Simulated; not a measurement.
Level of theory: DFT PBE, scalar-relativistic, plane waves, PAW. Settings: cutoff 420 eV, Γ-centred meshes spaced at most about 0.3 Å⁻¹, and about 0.25 Å⁻¹ or finer for metals (2π included), Gaussian smearing. No spin polarisation.

All energies are static (0 K, no zero-point motion).

Compare these two cells of ZnSi2N2, each relaxed at this level.

A.

```cif
data_structure
_symmetry_space_group_name_H-M 'I4/mmm'
_symmetry_Int_Tables_number 139
_cell_length_a 2.7462
_cell_length_b 2.7462
_cell_length_c 14.8144
_cell_angle_alpha 90.000
_cell_angle_beta 90.000
_cell_angle_gamma 90.000
_cell_volume 111.73
loop_
_atom_site_label
_atom_site_type_symbol
_atom_site_symmetry_multiplicity
_atom_site_Wyckoff_symbol
_atom_site_fract_x
_atom_site_fract_y
_atom_site_fract_z
_atom_site_occupancy
Zn1 Zn 2 a 0.00000 0.00000 0.00000 1
Si1 Si 4 e 0.50000 0.50000 0.17322 1
N1 N 4 e 0.50000 0.50000 0.30558 1
```

B.

```cif
data_structure
_symmetry_space_group_name_H-M 'I4/mmm'
_symmetry_Int_Tables_number 139
_cell_length_a 3.6047
_cell_length_b 3.6047
_cell_length_c 8.4637
_cell_angle_alpha 90.000
_cell_angle_beta 90.000
_cell_angle_gamma 90.000
_cell_volume 109.98
loop_
_atom_site_label
_atom_site_type_symbol
_atom_site_symmetry_multiplicity
_atom_site_Wyckoff_symbol
_atom_site_fract_x
_atom_site_fract_y
_atom_site_fract_z
_atom_site_occupancy
Zn1 Zn 2 a 0.00000 0.00000 0.00000 1
Si1 Si 4 e 0.00000 0.00000 0.33296 1
N1 N 4 d 0.50000 0.00000 0.25000 1
```

Problem. Which form is favoured at zero pressure, and by what margin per atom?

Solution. They are level within the accuracy (under 1 meV/atom apart). A has space group I4/mmm (No. 139), 11.2 Å³/atom and no gap on its mesh; B has space group I4/mmm (No. 139), 11.0 Å³/atom and no gap. The shortest distance is 1.96 Å (Si–N) in A and 1.93 Å (Si–N) in B. Even the lower one lies +0.16 eV/atom against the reference forms of the elements (uncorrected), so neither is stable at this level. In A, Zn is surrounded by 4 Zn at 2.75 Å, 2 N at 2.88 Å and 8 Si at 3.22 Å; Si is surrounded by 5 N at 1.96–1.97 Å, 4 Si at 2.75 Å, 4 Si at 2.99 Å and 4 Zn at 3.22 Å; N has 5 Si at 1.96–1.97 Å, 4 N at 2.55 Å, 4 N at 2.75 Å and 1 Zn at 2.88 Å. In B, Zn has 8 N at 2.78 Å and 10 Si at 2.82–2.91 Å; Si is surrounded by 4 N at 1.93 Å, 5 Zn at 2.82–2.91 Å and 5 Si at 2.83–2.91 Å; N is surrounded by 4 Si at 1.93 Å, 4 N at 2.55 Å and 4 Zn at 2.78 Å. Both come from invented guesses. The lowest form computed isn't among them: it has space group P-3m1 (No. 164), 13.9 Å³/atom and lies 0.48 eV/atom below the best shown.

The k mesh leaves some 4 meV/atom of noise in the energy of each metallic cell. Cells relaxed within their symmetry can be saddle points. Some structure types and database cells were kept out of the candidates from the start, so a known form may be missing.
